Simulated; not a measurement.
The calculation used DFT PBE, scalar-relativistic, plane waves, PAW. Settings: cutoff 420 eV, Γ-centred meshes spaced at most about 0.3 Å⁻¹, and about 0.25 Å⁻¹ or finer for metals (2π included), Gaussian smearing. Spin is collinear in cells that carry moments; the others ran without spin or lost their moments.

All energies are static (0 K, no zero-point motion).

**Question.** Order these relaxed structures of Rb₃CrAs₂ by energy, lowest first, with the energy over the lowest of them.
A.
(opposed, unequal moments (Cr +4.0, As -0.5 μB))
```
Rb Cr As
1.0
     5.49977    0.00000    0.00000
     0.00000    5.49977    0.00000
     0.00000    0.00000    7.41541
Rb Cr As
3 1 2
Direct
  0.50000 0.50000 0.00000
  0.00000 0.00000 0.00000
  0.50000 0.50000 0.50000
  0.00000 0.00000 0.50000
  0.00000 0.50000 0.31391
  0.50000 0.00000 0.68609
```

B.
(opposed, unequal moments (Cr +4.0, As -0.4 μB))
```
Rb Cr As
1.0
     5.31244    0.00000    0.00000
     0.00000    5.31244    0.00000
     0.00000    0.00000    7.71554
Rb Cr As
3 1 2
Direct
  0.50000 0.00000 0.34997
  0.00000 0.50000 0.65003
  0.00000 0.00000 0.00000
  0.50000 0.50000 0.00000
  0.50000 0.00000 0.81354
  0.00000 0.50000 0.18646
```

C.
(no moments)
```
Rb Cr As
1.0
     3.93173    0.00000    0.00000
    -1.96586    3.40498    0.00000
     0.00000    0.00000   16.53429
Rb Cr As
3 1 2
Direct
  0.66667 0.33333 0.00000
  0.66667 0.33333 0.72311
  0.66667 0.33333 0.27689
  0.00000 0.00000 0.50000
  0.33333 0.66667 0.42541
  0.33333 0.66667 0.57459
```

**Answer.** C (0 meV/atom), B (25 meV/atom), A (88 meV/atom). Forms: C P-6m2; B P-4m2; A P-4m2. Counting As atoms around Cr and Rb (those within 1.25 times the shortest such distance or 1.15 times the sum of covalent radii; a plus sign parts nearer from farther groups; the shortest distance is added where it exceeds 1.18 times the sum of covalent radii; a slash parts the counts of unlike sites): C has Rb 3/6 from 7.4 Å, Cr 6; B has Rb 4/1+5, Cr 4; A has Rb 4, Cr 4 from 3.1 Å. C holds As–As pairs (shortest 2.47 Å) (bonds between like non-metal atoms; other contacts aren't counted). All come from invented guesses. The lowest form computed is the arrangement of C with parallel moments up to 3.2 μB (P-6m2), 166 meV/atom below it. Even the lowest of the cells shown lies +0.13 eV/atom against the elements.

The k mesh leaves some 4 meV/atom of noise in the energy of each metallic cell. The magnetic state reached may not be the lowest. Cells relaxed within their symmetry can be saddle points. Some structure types and database cells were kept out of the candidates from the start, so a known form may be missing.
